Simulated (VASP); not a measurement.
# Pt (Im-3m) in VASP: notebook, part 2 of 2

VASP 6.6.1. The steps go on from the part before.

### Step 3. Single point, RPBE

File INCAR:

```
ALGO = Fast
EDIFF = 1E-7
ENCUT = 520
GGA = RP
ISIF = 2
ISMEAR = -1
LASPH = True
LCHARG = False
LREAL = False
LWAVE = False
NBANDS = 11
NELM = 100
PREC = Accurate
SIGMA = 0.1
```

File KPOINTS:

```
k-points
0
Gamma
  14 14 14
```

File POSCAR:

```
Pt
1.0
   -1.5917975175      1.5917975175      1.5917975175
    1.5917975175     -1.5917975175      1.5917975175
    1.5917975175      1.5917975175     -1.5917975175
Pt
1
Direct
    0.0000000000      0.0000000000      0.0000000000
```

Potentials or basis: VASP PAW PBE potentials, release 64 (Pt).

The run is started by

```console
> cat potpaw_PBE.64/Pt/POTCAR > POTCAR
> mpirun -np 1 vasp_std > vasp.out
```

Wall time 28 s (1 thread of Intel Xeon Platinum 8175M at 2.50GHz (Skylake/Cascade Lake), shared host); peak memory 0.15 GiB.

The run converged. Its results:

```
Free energy            : -5.3828 eV
Pressure               : -0.4 GPa
Band gap on the k mesh : none (metal or under the smearing width)
```

Levels at points of the mesh, in eV from the Fermi level:
| k point | band 3 | band 4 | band 5 | band 6 | band 7 | band 8 |
| --- | --- | --- | --- | --- | --- | --- |
| (0.00, 0.00, 0.00) | -3.33 | -3.33 | -0.94 | -0.94 | 17.11 | 17.11 |
| (0.50, 0.00, 0.00) | -1.12 | -0.64 | 0.39 | 1.03 | 6.17 | 13.29 |
| (0.50, 0.50, 0.50) | 0.53 | 0.53 | 0.53 | 7.68 | 7.68 | 7.68 |

Caveat: the PAW data sets were made with another functional, which shifts forces and pressure a little. The run has no spin-orbit coupling, so splittings on Pt are missing.

### Step 4. Relaxation of cell and atoms, RPBE

This run uses another cell than the first one, of 15.09 Å³/atom, 0.936 times its volume.

File INCAR:

```
SYSTEM = Pt
PREC = Accurate ; ENCUT = 600
EDIFF = 1E-6 ; ISMEAR = -1
SIGMA = 0.1 ; LREAL = .False.
LASPH = .True. ; NELM = 80
ALGO = Fast ; ISIF = 3
LWAVE = .False. ; LCHARG = .False.
GGA = RP ; IBRION = 2
NSW = 80 ; EDIFFG = -0.01
```

File KPOINTS:

```
Automatic mesh
0
Gamma
  14 14 14
  0 0 0
```

File POSCAR:

```
Pt
1.0
   -1.5568832667      1.5568832667      1.5568832667
    1.5568832667     -1.5568832667      1.5568832667
    1.5568832667      1.5568832667     -1.5568832667
Pt
1
Direct
    0.0000000000      0.0000000000      0.0000000000
```

The run is started by

```console
> cat potpaw_PBE.64/Pt/POTCAR > POTCAR
> mpirun -np 1 vasp_std > vasp.out
```

Run time: 2.5 min. Hardware: 1 thread of Intel Xeon Platinum 8175M at 2.50GHz (Skylake/Cascade Lake), shared host; peak memory 0.16 GiB.

Results (log left out):

- Free energy: -5.3828 eV
- Relaxed volume: 16.10 Å³/atom
- Relaxed cell: a = 2.755 Å, b = 2.755 Å, c = 2.755 Å, α = 109.47°, β = 109.47°, γ = 109.47°
- Space group after relaxing (to 0.05 Å): Im-3m (No. 229)
- Energy gained by relaxing: 49.9 meV/atom
- Ionic steps: 16
- Pressure after relaxing: 0.1 GPa
- Band gap on the k mesh: none (metal or under the smearing width)

The path:
| step | energy change (eV) | largest force (eV/Å) | pressure (GPa) | volume (Å³) |
| --- | --- | --- | --- | --- |
| 1 | 0.0000 | 0.0000 | 17.02 | 15.09 |
| 2 | 0.1812 | 0.0000 | -22.33 | 18.88 |
| 3 | -0.0497 | 0.0000 | -0.85 | 16.17 |
| 4 | -0.0499 | 0.0000 | -0.12 | 16.11 |
| 5 | -0.0499 | 0.0000 | 0.16 | 16.09 |
| 6 | -0.0499 | 0.0000 | 0.17 | 16.09 |
| 7 | -0.0499 | 0.0000 | 0.17 | 16.09 |
| 8 | -0.0499 | 0.0000 | 0.14 | 16.09 |
| 9 | -0.0499 | 0.0000 | 0.15 | 16.09 |
| 10 | -0.0499 | 0.0000 | 0.15 | 16.09 |
| 11 | -0.0499 | 0.0000 | 0.15 | 16.09 |
| 12 | -0.0499 | 0.0000 | 0.15 | 16.09 |
| 13 | -0.0499 | 0.0000 | 0.15 | 16.09 |
| 14 | -0.0499 | 0.0000 | 0.14 | 16.09 |
| 15 | -0.0499 | 0.0000 | 0.14 | 16.09 |
| 16 | -0.0499 | 0.0000 | 0.08 | 16.10 |

Final structure:
```
Pt
1.0
    -1.59060    1.59060    1.59060
     1.59060   -1.59060    1.59060
     1.59060    1.59060   -1.59060
Pt
1
Direct
  0.00000 0.00000 0.00000
```

Levels at points of the mesh, in eV from the Fermi level:
```csv
k point,band 3,band 4,band 5,band 6,band 7,band 8
"(0.00, 0.00, 0.00)",-3.34,-3.34,-0.95,-0.95,17.11,17.11
"(0.50, 0.00, 0.00)",-1.12,-0.64,0.38,1.03,6.19,13.29
"(0.50, 0.50, 0.50)",0.53,0.53,0.53,7.68,7.68,7.68
```

Caveat: the PAW data sets were made with another functional, which shifts forces and pressure a little. The run has no spin-orbit coupling, so splittings on Pt are missing.

### Step 5. Single point, RPBE

This run uses another cell than the first one, of 14.20 Å³/atom, 0.880 times its volume.

File INCAR:

```
PREC = Accurate ; ENCUT = 520
EDIFF = 1E-6 ; ISMEAR = -1
SIGMA = 0.1 ; LREAL = False
LASPH = True ; NELM = 80
ALGO = Fast ; ISIF = 2
LWAVE = False ; LCHARG = False
GGA = RP ; NBANDS = 11
```

File KPOINTS:

```
regular mesh
0
Gamma
  16 16 16
```

File POSCAR:

```
Pt
1.0
   -1.5253940467      1.5253940467      1.5253940467
    1.5253940467     -1.5253940467      1.5253940467
    1.5253940467      1.5253940467     -1.5253940467
Pt
1
Direct
    0.0000000000      0.0000000000      0.0000000000
```

The run is started by

```console
> cat potpaw_PBE.64/Pt/POTCAR > POTCAR
> mpirun -np 1 vasp_std > vasp.out
```

Run time: 30 s. Hardware: 1 thread of Intel Xeon Platinum 8175M at 2.50GHz (Skylake/Cascade Lake), shared host; peak memory 0.14 GiB.

It converged, with:

| Property | Result |
| --- | --- |
| Free energy | -5.1771 eV |
| Pressure | 39.0 GPa |
| Band gap on the k mesh | none (metal or under the smearing width) |

Levels at points of the mesh, in eV from the Fermi level:
```csv
k point,band 2,band 3,band 4,band 5,band 6,band 7,band 8,band 9
"(0.00, 0.00, 0.00)",-4.12,-4.12,-4.12,-1.23,-1.23,16.97,16.97,16.97
"(0.50, 0.00, 0.00)",-5.81,-1.41,-0.82,-0.08,1.27,7.28,13.20,16.78
"(0.50, 0.50, 0.50)",-7.24,0.63,0.63,0.63,7.91,7.91,7.91,14.46
```

Caveat: the pressure on the cell as given is tens of GPa; the PAW data sets were made with another functional, which shifts forces and pressure a little. The run has no spin-orbit coupling, so splittings on Pt are missing.

### Step 6. Single point, RPBE

Edit INCAR of step 5 so:

```diff
@@ -4,3 +4,3 @@
 LASPH = True ; NELM = 80
-ALGO = Fast ; ISIF = 2
+ALGO = Normal ; ISIF = 2
 LWAVE = False ; LCHARG = False
```

File KPOINTS:

```
Automatic mesh
0
Gamma
  16 16 16
```

File POSCAR:

```
Pt
1.0
   -1.5917975175      1.5917975175      1.5917975175
    1.5917975175     -1.5917975175      1.5917975175
    1.5917975175      1.5917975175     -1.5917975175
Pt
1
Direct
    0.0000000000      0.0000000000      0.0000000000
```

Potentials or basis: VASP PAW PBE potentials, release 64 (Pt).

The run is started by

```console
> cat potpaw_PBE.64/Pt/POTCAR > POTCAR
> mpirun -np 1 vasp_std > vasp.out
```

OUTCAR:

```text
PREC = Accurate
   ENCUT = 520
   EDIFF = 1E-6
   ISMEAR = -1
   LREAL = False
   LASPH = True
   NELM = 80
   ISIF = 2
   GGA = RP

 ion  position               nearest neighbor table
   1  0.000  0.000  0.000-

  LATTYP: Found a body centered cubic cell.
 ALAT       =     3.1835950350

  Lattice vectors:

 A1 = (  -1.5917975175,   1.5917975175,   1.5917975175)
 A2 = (   1.5917975175,  -1.5917975175,   1.5917975175)
 A3 = (   1.5917975175,   1.5917975175,  -1.5917975175)

Analysis of symmetry for initial positions (statically):
=====================================================================
 Subroutine PRICEL returns:
 Original cell was already a primitive cell.

 Routine SETGRP: Setting up the symmetry group for a
 body centered cubic supercell.

 Subroutine GETGRP returns: Found 48 space group operations
 (whereof 48 operations were pure point group operations)
 out of a pool of 48 trial point group operations.

The static configuration has the point symmetry O_h .
[... 166 lines left out ...]
 fundamental gap:      0.0158965304
 Fermi energy:         9.9416861689

 k-point     1 :       0.0000    0.0000    0.0000
  band No.  band energies     occupation
      1       0.6699      2.00000
      2       6.5590      2.00000
      3       6.5590      2.00000
      4       6.5590      2.00000
      5       8.9489      1.99990
      6       8.9489      1.99990
      7      27.0055      0.00000
      8      27.0055      0.00000
      9      27.0055      0.00000
     10      36.7900      0.00000
     11      36.7920      0.00000
[... 309 lines left out ...]
 k-point    24 :       0.2500    0.1875    0.0000
  band No.  band energies     occupation
      1       4.2495      2.00000
      2       5.6584      2.00000
      3       6.3653      2.00000
      4       8.5119      2.00000
      5       9.2951      1.99689
      6      11.2318      0.00000
      7      20.0887      0.00000
      8      23.1105      0.00000
      9      26.2507      0.00000
     10      30.7181      0.00000
     11      34.7123      0.00000

 [... further k-points ...]

------------------------ aborting loop because EDIFF is reached ----------------------------------------

  FORCE on cell =-STRESS in cart. coord.  units (eV):
  Direction    XX          YY          ZZ          XY          YZ          ZX
  --------------------------------------------------------------------------------------
  -------------------------------------------------------------------------------------
  Total       -0.0430210     -0.0430210     -0.0430210     -0.0000000      0.0000000     -0.0000000
  in kB       -4.2723581     -4.2723581     -4.2723581     -0.0000000      0.0000000     -0.0000000
  external PRESSURE =      -4.2723581 kB  Pullay stress =       0.0000000 kB

 VOLUME and BASIS-vectors are now :
 -----------------------------------------------------------------------------
  energy-cutoff  :      520.00
  volume of cell :       16.13
      direct lattice vectors                 reciprocal lattice vectors
    -1.591797518  1.591797518  1.591797518     0.000000000  0.314110303  0.314110303
     1.591797518 -1.591797518  1.591797518     0.314110303  0.000000000  0.314110303
     1.591797518  1.591797518 -1.591797518     0.314110303  0.314110303  0.000000000

 POSITION                                       TOTAL-FORCE (eV/Angst)
 -----------------------------------------------------------------------------------
      0.00000      0.00000      0.00000        -0.000000     -0.000000     -0.000000
 -----------------------------------------------------------------------------------
    total drift:                                0.000000      0.000000     -0.000000

  FREE ENERGIE OF THE ION-ELECTRON SYSTEM (eV)
  ---------------------------------------------------
  free  energy   TOTEN  =        -5.3816411397 eV

  energy  without entropy=       -5.3412370882  energy(sigma->0) =       -5.36143911
```

It took 42 s on 1 thread of Intel Xeon Platinum 8175M at 2.50GHz (Skylake/Cascade Lake), shared host; peak memory 0.16 GiB.

What came out:

```yaml
Free_energy: -5.3816 eV
Pressure: -0.4 GPa
Band_gap_on_the_k_mesh: none (metal or under the smearing width)
```

Caveat: the PAW data sets were made with another functional, which shifts forces and pressure a little. The run has no spin-orbit coupling, so splittings on Pt are missing.

### Step 7. Summary

| task | cell | k mesh | cutoff (eV) | gap on the mesh (eV) | pressure (GPa) |
| --- | --- | --- | --- | --- | --- |
| single point | Im-3m, 16.13 Å³/atom | 23 × 23 × 23 | 520 | none | -0.6 |
| single point | Im-3m, 16.13 Å³/atom | 14 × 14 × 14 | 520 | none | -0.4 |
| relaxation of cell and atoms | relaxed | 14 × 14 × 14 | 600 | none | 0.1 |
| single point | Im-3m, 14.2 Å³/atom | 16 × 16 × 16 | 520 | none | 39.0 |
| single point | Im-3m, 16.13 Å³/atom | 16 × 16 × 16 | 520 | none | -0.4 |

Alike in all rows: level RPBE; potentials or basis VASP PAW PBE potentials, release 64 (Pt); no spin polarisation; smearing fermi-dirac 0.1 eV.

Every run on the cell as given and a fine mesh finds a metal.

Caveats: the PAW data sets were made with another functional, which shifts forces and pressure a little; the pressure on the cell as given is tens of GPa (some runs).

Total energies depend on the potentials used, so only differences within one code and one set of settings carry meaning.
